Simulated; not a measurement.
Input and command of a plane-wave DFT calculation:

```yaml
crystal:
  lattice:
    - [0.0, 3.0494815187, 3.0494815187]
    - [3.0494815187, 0.0, 3.0494815187]
    - [3.0494815187, 3.0494815187, 0.0]
  atoms:
    - { symbol: Be, position: [0.0, 0.0, 0.0] }
    - { symbol: S, position: [0.5, 0.5, 0.5] }
    - { symbol: S, position: [0.25, 0.25, 0.25] }
    - { symbol: S, position: [0.75, 0.75, 0.75] }
basis:
  ecutwfc: 420
kpoints:
  mp_grid: { grid: [6, 6, 6] }
hamiltonian:
  xc: pbe
scf:
  occupations: { method: gaussian, width: 0.1 }
  lower_state_search: "off"
output:
  forces: true
  stress: true
  eigenvalues: true
relax:
  adjacent_minimum: "off"
  f_tol: 0.04
  max_steps: 70
  cell: { stress_tol: 0.4 }
```

```bash
dft run input.yaml --threads 1 --pin off --max-ram 2560MiB --backend cpu --events-out ev --progress --plain --runs-dir out
```

Processor: Intel(R) Xeon(R) Platinum 8488C (Sapphire Rapids), 1 thread, on a host shared with other jobs.

**Question.** How long does it run, and how much memory does it take?

**Answer.** About 2.6 s on 1 thread of Intel(R) Xeon(R) Platinum 8488C (Sapphire Rapids), on a shared host, peak memory 0.34 GiB. It solves 14 bands at 16 k points (the mesh reduced by the symmetry that the task leaves, which can be less than the crystal's) with about 1067 plane waves (on the last cell), in 19 SCF iterations over 3 ionic steps.
